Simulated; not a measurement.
An input:

```yaml
crystal:
  lattice:
    - [-1.4159419443, 1.4159419443, 1.4159419443]
    - [1.4159419443, -1.4159419443, 1.4159419443]
    - [1.4159419443, 1.4159419443, -1.4159419443]
  atoms:
    - { symbol: Co, position: [0.0, 0.0, 0.0], spin: 1.879 }
hamiltonian:
  xc: revpbe
  pseudopotentials:
    kind: paw
    paw:
      Co: "pseudopotentials/Co.paw"
basis:
  ecutwfc: 420
  fft_grid_basis: typed
kpoints:
  mp_grid: { grid: [25, 25, 25], shift: [0, 0, 0] }
magnetization:
  spin_polarized: true
scf:
  occupations: { method: fermi_dirac, width: 0.05 }
output:
  write_density: true
  write_potential: true
  elf: true
  volumetric_format: npy
```

Terminal output

```
Engine: dft, x86_64-unknown-linux-gnu
Pseudopotentials: kind: paw
Pseudopotential: Co, paw, valence charge 17, recommended cutoff 420 eV (normal) 
Functional definition: revPBE
  parameter kappa = 1.245
  parameter beta = 0.06672455060314922
  exchange = pbe_x(kappa = kappa, mu = beta*pi^2/3)
  correlation = pbe_c(beta = beta)
Crystal: 1 atoms, lattice volume = 11.355 Å³
Basis set: ecut = 420 eV, 225 PW (Γ)
Bands: 14, of which v1, the nominal top of the filled ones, is band 9 counted from 1 (8 counted from 0)
Symmetry: 48 space group operations
Space group: Im-3m (ITA 229), of the structure as read, at distance tolerance 2.2e-5 Å
Magnetic group: BNS 229.140 (UNI 1642), of the structure as read, at distance tolerance 2.2e-5 Å
k-points: 455 of 15625
Non-local potential: Co, projectors of the file, l = 0: 3, l = 1: 2, l = 2: 3, l = 3: 1
PAW form: soft (Blöchl's): semilocal exchange-correlation on the pseudo side does not see the compensation charge
PAW frozen core: Co, regenerated for the run's functional, and the local potential with it (the file was generated under x = pbe(κ = 0.804, μ = 0.2195149727645171), c = pbe(β = 0.06672455060314922))
PAW one-centre angular grid: Co, 590 points (default); XC on 64 Gauss nodes
Initial density: superposition of atomic densities (chi_scale 0.1, normalization cell)
Starting moments: Σ|m| = 1.879 μB on 1 of 1 site
Initial wavefunctions: pseudopotential atomic-orbital guess
Functional: x = revpbe(κ = 1.245, μ = 0.2195149727645171), c = pbe(β = 0.06672455060314922)
SCF iter   1: F=—  HF=-5129.283994 eV  |F-HF|=—  |Δ(HF+E_count)|=         —  Δρ=1.21e-1 (↑1.14e-2 ↓1.21e-1)  dr2=1.08e0  dr2_m=3.42e-1  M=1.959 μB ∫|m|=2.021 μB  β_m=0.30  ethr=3.10e-3  ⟨swp⟩=5.3  Hψ=63164  notcnv=0
Mixer restart at iter 1: flushing history
SCF iter   2: F=—  HF=-5128.897668 eV  |F-HF|=—  |Δ(HF+E_count)|=   3.86e-1  Δρ=5.77e-2 (↑5.77e-2 ↓2.66e-2)  dr2=8.36e-2  dr2_m=1.61e-1  M=1.903 μB ∫|m|=1.988 μB  β_m=0.31  ethr=3.10e-3  ⟨swp⟩=2.7  Hψ=30306  notcnv=0  defer=424
SCF iter   3: F=—  HF=-5129.183419 eV  |F-HF|=—  |Δ(HF+E_count)|=   2.86e-1  Δρ=2.91e-2 (↑2.91e-2 ↓2.61e-2)  dr2=5.98e-3  dr2_m=7.33e-2  M=1.884 μB ∫|m|=1.982 μB  β_m=0.52  ethr=4.92e-4  ⟨swp⟩=2.6  Hψ=25068  notcnv=0  defer=427
SCF iter   4: F=—  HF=-5129.533944 eV  |F-HF|=—  |Δ(HF+E_count)|=   3.51e-1  Δρ=8.95e-3 (↑8.02e-3 ↓8.95e-3)  dr2=1.98e-2  dr2_m=8.71e-4  M=1.821 μB ∫|m|=1.959 μB  β_m=0.76  ethr=3.52e-5  ⟨swp⟩=2.4  Hψ=27005  notcnv=0  defer=427
SCF iter   5: F=—  HF=-5129.564194 eV  |F-HF|=—  |Δ(HF+E_count)|=   3.02e-2  Δρ=2.85e-3 (↑1.87e-3 ↓2.85e-3)  dr2=1.38e-3  dr2_m=6.84e-5  M=1.799 μB ∫|m|=1.952 μB  β_m=0.86  ethr=3.52e-5  ⟨swp⟩=2.0  Hψ=27586  notcnv=0  defer=444
SCF iter   6: F=—  HF=-5129.564688 eV  |F-HF|=—  |Δ(HF+E_count)|=   4.95e-4  Δρ=4.50e-4 (↑3.62e-4 ↓4.50e-4)  dr2=4.05e-5  dr2_m=2.24e-6  M=1.796 μB ∫|m|=1.952 μB  β_m=0.93  ethr=8.10e-6  ⟨swp⟩=2.1  Hψ=17971  notcnv=0  defer=443
SCF iter   7: F=—  HF=-5129.564716 eV  |F-HF|=—  |Δ(HF+E_count)|=   2.78e-5  Δρ=5.19e-5 (↑5.03e-5 ↓5.19e-5)  dr2=6.46e-7  dr2_m=5.74e-8  M=1.795 μB ∫|m|=1.952 μB  β_m=0.97  ethr=2.38e-7  ⟨swp⟩=2.1  Hψ=20075  notcnv=0  defer=443
SCF iter   8: F=—  HF=-5129.564716 eV  |F-HF|=—  |Δ(HF+E_count)|=   2.42e-7  Δρ=1.37e-5 (↑1.37e-5 ↓1.22e-5)  dr2=2.87e-8  dr2_m=2.96e-10  M=1.795 μB ∫|m|=1.952 μB  β_m=0.89  ethr=3.80e-9  ⟨swp⟩=2.3  Hψ=16921  notcnv=0  defer=443
SCF iter   9: F=-5129.564716 eV  HF=-5129.564716 eV  |F-HF|=7.88e-10  |Δ(HF+E_count)|=   5.06e-9  Δρ=3.23e-6 (↑3.23e-6 ↓1.91e-6)  dr2=9.85e-10  dr2_m=6.43e-11  M=1.795 μB ∫|m|=1.952 μB  ethr=1.69e-10  ⟨swp⟩=2.9  Hψ=37718  notcnv=0
SCF 1 converged in 9 iterations: F = -5129.564716 eV  dr2 = 9.85e-10
SCF converged after 9 iterations
Magnetization: 1.7950 μB (9.3975 up, 7.6025 down)
Absolute magnetization: 1.9521 μB (∫|ρ↑−ρ↓|, with the PAW one-centre terms)
Spin contamination: 0.0325 ħ² per cell (⟨S²⟩ above its minimum at these occupations)
Per-site moments (μB) at R_I (Å): [(1.8681184032521692, 1.0116493975893779)]
Free energy (F): -5129.564716 eV
Harris-Foulkes:  -5129.564716 eV  (|F-HF|=7.88e-10)
Internal energy: -5129.552349 eV  (E = F + TS)
E sigma→0 (E₀):  -5129.558533 eV
Entropy (-TS):   -0.012367 eV (-12.367 meV/atom)
Fermi energy:    18.183524 eV
--- Per-component energies (eV) ---
  E_band       = -259.438208
  E_kinetic    = 451.749705
  E_local      = -2895.359929  (includes V_loc(G=0)·N_el)
  E_nonlocal   = 454.031554
  E_hartree    = 1211.221579
  E_xc         = -158.631009
  E_vxc        = -204.424427  (∫ρ·V_xc dr)
  E_paw        = -1518.576262  (= ΣΔE_a)
  E_vpaw       = -487.876308  (= ΣTr[D̂ρ^β])
  E_aug_tail   = 0.000125  (compensation charges beyond the density's cutoff)
  E_ewald      = -2673.955158
  E_core_change = -0.032954  (= ΣΔE_core)
  E_smearing   = -0.012367  (= −TS)
  E_closure    = 0.000000  (closes the sum)
  Σ components = -5129.564716   (vs F -5129.564716, Δ=0.00e0)
--- Band table (eV; the first three rows and the last of 910) ---
  k-point 0 ↑: bands = ["-78.4881", "-41.5267", "-41.5267", "-41.5267", "9.0254", "15.1033", "15.1033", "15.1033", "16.1072", "16.1072", "42.8190", "42.8190", "42.8190", "47.6254"]
  k-point 1 ↑: bands = ["-78.4873", "-41.5311", "-41.5282", "-41.5267", "9.0907", "15.0876", "15.1027", "15.1347", "16.0914", "16.1084", "42.2959", "42.7126", "42.7444", "47.0289"]
  k-point 2 ↑: bands = ["-78.4851", "-41.5440", "-41.5326", "-41.5266", "9.2850", "15.0418", "15.0981", "15.2276", "16.0498", "16.1122", "40.9839", "42.3420", "42.5451", "46.2667"]
  k-point 454 ↓: bands = ["-76.1310", "-39.5114", "-39.5107", "-39.5107", "14.5145", "14.5197", "19.0296", "19.0296", "19.0512", "27.0930", "27.3899", "27.3899", "33.5710", "33.7405"]
```

Timing: the run behind this took 3.7 s (wall time) on 2 threads (processor not recorded). The program was a development build.
